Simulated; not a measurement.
An input:

```yaml
crystal:
  lattice:
    - [2.9044926425, 0.0, 0.0]
    - [-1.4522463213, 2.5153644135, 0.0]
    - [0.0, 0.0, 10.2482428895]
  atoms:
    - { symbol: W, position: [1.0, 1.0, 1.0] }
    - { symbol: W, position: [1.0, 1.0, 0.5] }
    - { symbol: W, position: [0.3333333333, 0.6666666667, 0.25] }
    - { symbol: W, position: [0.6666666667, 0.3333333333, 0.75] }
hamiltonian:
  xc: rpbe
  pseudopotentials:
    kind: paw
    paw:
      W: "pseudopotentials/W.paw"
basis:
  ecutwfc: 420
  fft_grid_basis: typed
kpoints:
  mp_grid: { grid: [15, 15, 4], shift: [0, 0, 0] }
magnetization:
  spin_polarized: false
scf:
  occupations: { method: fermi_dirac, width: 0.1 }
  lower_state_search: "off"
output:
  stress: true
```

Terminal output

```
Engine: dft, aarch64-unknown-linux-gnu
Pseudopotentials: kind: paw
Pseudopotential: W, paw, valence charge 14, recommended cutoff 420 eV (normal) 
Functional definition: RPBE
  parameter kappa = 0.804
  parameter beta = 0.06672455060314922
  exchange = rpbe_x(kappa = kappa, mu = beta*pi^2/3)
  correlation = pbe_c(beta = beta)
Crystal: 4 atoms, lattice volume = 74.872 Å³
Basis set: ecut = 420 eV, 1451 PW (Γ)
Bands: 34, of which v1, the nominal top of the filled ones, is band 28 counted from 1 (27 counted from 0)
Symmetry: 24 space group operations
Space group: P63/mmc (ITA 194), of the structure as read, at distance tolerance 4.2e-5 Å
k-points: 81 of 900
Non-local potential: W, projectors of the file, l = 0: 3, l = 1: 2, l = 2: 2, l = 3: 1
PAW form: soft (Blöchl's): semilocal exchange-correlation on the pseudo side does not see the compensation charge
PAW frozen core: W, regenerated for the run's functional, and the local potential with it (the file was generated under x = pbe(κ = 0.804, μ = 0.2195149727645171), c = pbe(β = 0.06672455060314922))
PAW one-centre angular grid: W, 590 points (default); XC on 64 Gauss nodes
Initial density: superposition of atomic densities (neutral atoms: chi_scale 0, normalization atom), corrected by the library's trained network
Initial wavefunctions: pseudopotential atomic-orbital guess
Functional: x = rpbe, c = pbe(β = 0.06672455060314922)
SCF iter   1: F=—  HF=-41587.707449 eV  |F-HF|=—  |Δ(HF+E_count)|=         —  Δρ=4.83e-3  dr2=1.26e-2  ethr=1.77e-3  ⟨swp⟩=4.3  Hψ=10617  notcnv=0
SCF iter   2: F=—  HF=-41587.706343 eV  |F-HF|=—  |Δ(HF+E_count)|=   1.11e-3  Δρ=2.88e-3  dr2=4.36e-3  ethr=2.25e-5  ⟨swp⟩=1.1  Hψ=3430  notcnv=0
SCF iter   3: F=—  HF=-41587.705901 eV  |F-HF|=—  |Δ(HF+E_count)|=   4.42e-4  Δρ=3.30e-4  dr2=7.42e-5  ethr=7.78e-6  ⟨swp⟩=2.0  Hψ=3585  notcnv=0
SCF iter   4: F=—  HF=-41587.705890 eV  |F-HF|=—  |Δ(HF+E_count)|=   1.14e-5  Δρ=6.48e-5  dr2=1.91e-6  ethr=1.32e-7  ⟨swp⟩=2.5  Hψ=4199  notcnv=0
SCF iter   5: F=—  HF=-41587.705890 eV  |F-HF|=—  |Δ(HF+E_count)|=   1.36e-7  Δρ=1.47e-5  dr2=1.03e-7  ethr=3.42e-9  ⟨swp⟩=2.5  Hψ=4840  notcnv=0
SCF iter   6: F=-41587.705890 eV  HF=-41587.705890 eV  |F-HF|=7.28e-12  |Δ(HF+E_count)|=   2.06e-8  Δρ=2.29e-6  dr2=3.18e-9  ethr=1.79e-10  ⟨swp⟩=4.0  Hψ=8621  notcnv=0
SCF 1 converged in 6 iterations: F = -41587.705890 eV  dr2 = 3.18e-9
SCF converged after 6 iterations
Free energy (F): -41587.705890 eV
Harris-Foulkes:  -41587.705890 eV  (|F-HF|=7.28e-12)
Internal energy: -41587.555509 eV  (E = F + TS)
E sigma→0 (E₀):  -41587.630699 eV
Entropy (-TS):   -0.150381 eV (-37.595 meV/atom)
Fermi energy:    18.439596 eV
--- Per-component energies (eV) ---
  E_band       = -533.135227
  E_kinetic    = 1774.593227
  E_local      = -2867.000326  (includes V_loc(G=0)·N_el)
  E_nonlocal   = -1.797008
  E_hartree    = 998.421259
  E_xc         = -1059.169518
  E_vxc        = -941.323915  (∫ρ·V_xc dr)
  E_paw        = -34297.824026  (= ΣΔE_a)
  E_vpaw       = -494.448923  (= ΣTr[D̂ρ^β])
  E_aug_tail   = -0.000246  (compensation charges beyond the density's cutoff)
  E_ewald      = -6134.708573
  E_core_change = -0.070297  (= ΣΔE_core)
  E_smearing   = -0.150381  (= −TS)
  E_closure    = 0.000000  (closes the sum)
  Σ components = -41587.705890   (vs F -41587.705890, Δ=0.00e0)
--- Stress (GPa, compression-positive) ---
      -25.722979      -0.000000       0.000000
        0.000000     -25.722979       0.000000
        0.000000       0.000000     -21.695473
  P = ⅓ Tr σ = -24.3805 GPa (-243.805 kbar)
```

Command:

```sh
dft run input.yaml --threads 2 --pin off --max-ram 5120MiB --backend cpu --events-out ev --progress --plain --runs-dir out
```

On 2 threads of Arm Neoverse V1 (shared host) this took about 4.1 s of wall time and 7.9 s of CPU time.
